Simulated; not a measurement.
Calculated electric field gradients for K₄Al₃Si₃ClO₁₂

The cell is an entry of the Crystallography Open Database (COD; perhaps a calculated or model structure), its atoms then relaxed with PBE in this cell.

```
CELL_PARAMETERS angstrom
9.25300 0.00000 0.00000
0.00000 9.25300 0.00000
0.00000 0.00000 9.25300
ATOMIC_POSITIONS crystal
K 0.18371 0.18371 0.18371
K 0.68371 0.31629 0.31629
K 0.81629 0.81629 0.18371
K 0.31629 0.68371 0.31629
K 0.18371 0.81629 0.81629
K 0.68371 0.68371 0.68371
K 0.81629 0.18371 0.81629
K 0.31629 0.31629 0.68371
Al 0.25000 0.50000 0.00000
Al 0.00000 0.25000 0.50000
Al 0.75000 0.50000 0.00000
Al 0.00000 0.75000 0.50000
Al 0.50000 0.00000 0.25000
Al 0.50000 0.00000 0.75000
Si 0.25000 0.00000 0.50000
Si 0.50000 0.25000 0.00000
Si 0.75000 0.00000 0.50000
Si 0.50000 0.75000 0.00000
Si 0.00000 0.50000 0.25000
Si 0.00000 0.50000 0.75000
Cl 0.00000 0.00000 0.00000
Cl 0.50000 0.50000 0.50000
O 0.15385 0.14475 0.47198
O 0.64475 0.34615 0.02802
O 0.84615 0.85525 0.47198
O 0.35525 0.65385 0.02802
O 0.15385 0.85525 0.52802
O 0.64475 0.65385 0.97198
O 0.84615 0.14475 0.52802
O 0.35525 0.34615 0.97198
O 0.47198 0.15385 0.14475
O 0.02802 0.64475 0.34615
O 0.47198 0.84615 0.85525
O 0.02802 0.35525 0.65385
O 0.52802 0.15385 0.85525
O 0.97198 0.64475 0.65385
O 0.52802 0.84615 0.14475
O 0.97198 0.35525 0.34615
O 0.65385 0.02802 0.35525
O 0.14475 0.47198 0.15385
O 0.34615 0.02802 0.64475
O 0.85525 0.47198 0.84615
O 0.65385 0.97198 0.64475
O 0.14475 0.52802 0.84615
O 0.34615 0.97198 0.35525
O 0.85525 0.52802 0.15385
```

Sites (sets of like atoms) are named by element and the number of their first atom in this list.

Computed with an electronic-structure code: DFT, PBEsol, plane waves and PAW, scalar-relativistic, 420 eV cutoff, Γ-centred 3×3×3 k-points, Fermi–Dirac smearing 0.02 eV.

Conventions: |V_zz| ≥ |V_yy| ≥ |V_xx|, η = (V_xx − V_yy)/V_zz, C_Q = eQV_zz/h. Directions are in the Cartesian axes of the cell vectors above, for the atom listed; none is given where the gradient is under 0.02 or η is above 0.95.

```csv
site,first atom,first shell,V_zz (10²¹ V/m²),η,"direction of V_zz (x, y, z)"
K,1,"6 O at 2.71–2.94 Å, 1 Cl at 2.94 Å",0.065,0.00,0.58 0.58 0.58
Al,9,4 O at 1.74 Å,-0.23,0.00,1.00 0.00 0.00
Si,15,4 O at 1.63 Å,0.31,0.00,1.00 0.00 0.00
Cl,21,4 K at 2.94 Å,0.00,–,–
O,23,"1 Si at 1.63 Å, 1 Al at 1.74 Å, angle 152°; also 2 K at 2.71–2.94 Å",6.69,0.10,-0.63 0.77 -0.06
```

An axis of threefold or higher order runs through K, Al and Si, so V_zz lies along it and η is zero. Cl sits on a cubic site, where every gradient vanishes. At O V_zz runs parallel to the line that joins its two neighbours (within 7°).

The database entry as given showed forces above 3 eV/Å or a pressure above 30 GPa, though relaxing it moves no atom far.

The run behind this (46 atoms in its input) took 37 s (wall time) on one thread of AMD EPYC 9R45 (Zen 5). The command was `dft run input.yaml --threads 1 --pin off --max-ram 3072MiB --backend cpu --events-out ev --progress --plain --runs-dir out`. The host was shared, so the time is rough. The program was a development build.
